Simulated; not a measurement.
Recipe of this trial structure of Mg₃S₂: species swapped into a database cell of Er3Ru2 (P6_3/m, No. 176), with Mg on the Er sites and S on the Ru sites. The dimensions are guesses.

```
Mg S
1.0
     7.46324    0.00000    0.00000
    -3.73162    6.46336    0.00000
     0.00000    0.00000    4.60665
Mg S
6 4
Direct
  0.69495 0.61584 0.25000
  0.61584 0.92090 0.75000
  0.92090 0.30505 0.25000
  0.07910 0.69495 0.75000
  0.30505 0.38416 0.75000
  0.38416 0.07910 0.25000
  0.66667 0.33333 0.75000
  0.33333 0.66667 0.25000
  0.00000 0.00000 0.50000
  0.00000 0.00000 0.00000
```

Level of theory: DFT PBE, scalar-relativistic, plane waves, PAW. Cutoff 420 eV, Gaussian smearing, Γ-centred meshes. Cell and atoms relax first on a coarse mesh, the cell is then made exact in the group found at 0.06 to 0.08 Å, and last on a converged mesh; the steps can't lower the symmetry of their start. No spin polarisation.

A guess keeps its type if space group and coordination stay and the shape of the cell changes little (axis ratios within about 15 %, angles within 6°); the volume may change.

Question: Does it keep its structure type, or change into something else?

Answer: It doesn't keep its type. The symmetry stays P6_3/m (No. 176). The volume per atom stays near 22.2 Å³. The shortest distance goes from 2.30 Å (S–S) to 2.43 Å (Mg–S). The ratio c/a of the conventional cell changes by a factor of 1.87. Counting neighbours within 15 % of an atom's shortest distance, the start has Mg 5, S 2/9 and the end Mg 3, S 3/6. In detail, at the end Mg is surrounded by 1 S at 2.43 Å and 2 S at 2.63 Å; S on a site of symmetry -6 has 3 Mg at 2.43 Å; S on a site of symmetry -3 has 6 Mg at 2.63 Å.

```yaml
crystal:
  lattice:
    - [6.05840, 0.00000, 0.00000]
    - [-3.02920, 5.24673, 0.00000]
    - [0.00000, 0.00000, 6.99361]
  atoms:
    - { symbol: Mg, position: [0.72266, 0.64309, 0.25000] }
    - { symbol: Mg, position: [0.64309, 0.92043, 0.75000] }
    - { symbol: Mg, position: [0.92043, 0.27734, 0.25000] }
    - { symbol: Mg, position: [0.07957, 0.72266, 0.75000] }
    - { symbol: Mg, position: [0.27734, 0.35691, 0.75000] }
    - { symbol: Mg, position: [0.35691, 0.07957, 0.25000] }
    - { symbol: S, position: [0.66667, 0.33333, 0.75000] }
    - { symbol: S, position: [0.33333, 0.66667, 0.25000] }
    - { symbol: S, position: [0.00000, 0.00000, 0.50000] }
    - { symbol: S, position: [0.00000, 0.00000, 0.00000] }
```

The last run used a 6×6×4 mesh (in the run's order of axes) for its 10-atom cell and Gaussian smearing of 0.02 eV. Symmetry constrained the relaxation, so the result can be a saddle point. Another cell of the same search, in P6_3mc, lies 172 meV/atom lower, so this cell isn't the stable form at this level.

In counts of neighbours, a slash parts the counts of unlike sites.

Cost: 3 of the runs behind this (PBE cell relaxation; inputs of 10 atoms) took 13 s to 3.7 min of wall time each, on one thread of AMD EPYC 9R45 (Zen 5). Launch command: `dft run input.yaml --threads 1 --pin off --max-ram 2560MiB --backend cpu --events-out ev --progress --plain --runs-dir out`. The hosts were shared, so the times are rough. The program was a development build.
